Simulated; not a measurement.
Theory: DFT PBE, scalar-relativistic, plane waves, PAW. All cells share a 420 eV cutoff and Γ-centred k meshes spaced about 0.3 Å⁻¹ or finer (0.25 for metals, 2π included). No spin polarisation.

Structures of Lu3AlAs4, relaxed with PBE:

A.

```cif
data_structure
_symmetry_space_group_name_H-M 'P4/mmm'
_symmetry_Int_Tables_number 123
_cell_length_a 3.9764
_cell_length_b 3.9764
_cell_length_c 11.2973
_cell_angle_alpha 90.000
_cell_angle_beta 90.000
_cell_angle_gamma 90.000
_cell_volume 178.63
loop_
_atom_site_label
_atom_site_type_symbol
_atom_site_symmetry_multiplicity
_atom_site_Wyckoff_symbol
_atom_site_fract_x
_atom_site_fract_y
_atom_site_fract_z
_atom_site_occupancy
Lu1 Lu 2 h 0.50000 0.50000 0.75153 1
Lu2 Lu 1 b 0.00000 0.00000 0.50000 1
Al1 Al 1 a 0.00000 0.00000 0.00000 1
As1 As 2 g 0.00000 0.00000 0.24232 1
As2 As 1 c 0.50000 0.50000 0.00000 1
As3 As 1 d 0.50000 0.50000 0.50000 1
```

B.

```cif
data_structure
_symmetry_space_group_name_H-M 'I4/mmm'
_symmetry_Int_Tables_number 139
_cell_length_a 5.6510
_cell_length_b 5.6510
_cell_length_c 11.2350
_cell_angle_alpha 90.000
_cell_angle_beta 90.000
_cell_angle_gamma 90.000
_cell_volume 358.78
loop_
_atom_site_label
_atom_site_type_symbol
_atom_site_symmetry_multiplicity
_atom_site_Wyckoff_symbol
_atom_site_fract_x
_atom_site_fract_y
_atom_site_fract_z
_atom_site_occupancy
Lu1 Lu 4 d 0.50000 0.00000 0.25000 1
Lu2 Lu 2 b 0.50000 0.50000 0.00000 1
Al1 Al 2 a 0.00000 0.00000 0.00000 1
As1 As 4 c 0.50000 0.00000 0.00000 1
As2 As 4 e 0.00000 0.00000 0.24055 1
```

C.

```cif
data_structure
_symmetry_space_group_name_H-M 'Cmmm'
_symmetry_Int_Tables_number 65
_cell_length_a 7.9171
_cell_length_b 11.3551
_cell_length_c 3.9531
_cell_angle_alpha 90.000
_cell_angle_beta 90.000
_cell_angle_gamma 90.000
_cell_volume 355.39
loop_
_atom_site_label
_atom_site_type_symbol
_atom_site_symmetry_multiplicity
_atom_site_Wyckoff_symbol
_atom_site_fract_x
_atom_site_fract_y
_atom_site_fract_z
_atom_site_occupancy
Lu1 Lu 4 e 0.25000 0.75000 0.00000 1
Lu2 Lu 2 c 0.50000 0.00000 0.50000 1
Al1 Al 2 d 0.00000 0.00000 0.50000 1
As1 As 4 g 0.22999 0.00000 0.00000 1
As2 As 4 j 0.50000 0.25327 0.50000 1
```

With PBE the energies per atom relative to A are: B +16 meV, C +8 meV.

Question: Does r2SCAN, as single points on these cells at 500 eV, keep the order?

Answer: Two of them come within 10 meV/atom on cells that aren't relaxed at this level, so their order isn't resolved.

```
cell   group  coarse PBE screen (meV/atom, to 10)  PBE, fine mesh (meV/atom)  r2SCAN at the PBE cell (meV/atom)  r2SCAN pressure (GPa)  gap PBE (eV)  gap r2SCAN (eV)
   A  P4/mmm                                    0                          0                                  0                   -1.2          0.00             0.00
   B  I4/mmm                                    0                         16                                 16                   -1.2          0.00             0.00
   C    Cmmm                                    0                          8                                  5                   -1.3          0.00             0.00
```

Energies count from A, gaps are read on the mesh, and pressure is positive in compression.

The k mesh leaves some 4 meV/atom of noise in the energy of each metallic cell. With atoms moved at random, A (by 5 meV/atom) fell into a lower structure. B and C had no clear such test and can be saddle points.

Wall-clock times, where recorded: r2SCAN single point (3 runs, 8 atoms), 1.8 to 3.1 min each on one thread; PBE cell relaxation (3 runs, 8 atoms), 5.8 to 7.7 min each on one thread; PBE phonon run, 15 min on 3 threads. They ran on Arm Neoverse V1. Launch command of the longest: `dft run input.yaml --threads 3 --pin off --max-ram 7680MiB --backend cpu --events-out ev --progress --plain --runs-dir out`. The times give a sense of scale, and aren't a controlled comparison. The hosts were shared with other jobs. The program was a development build.
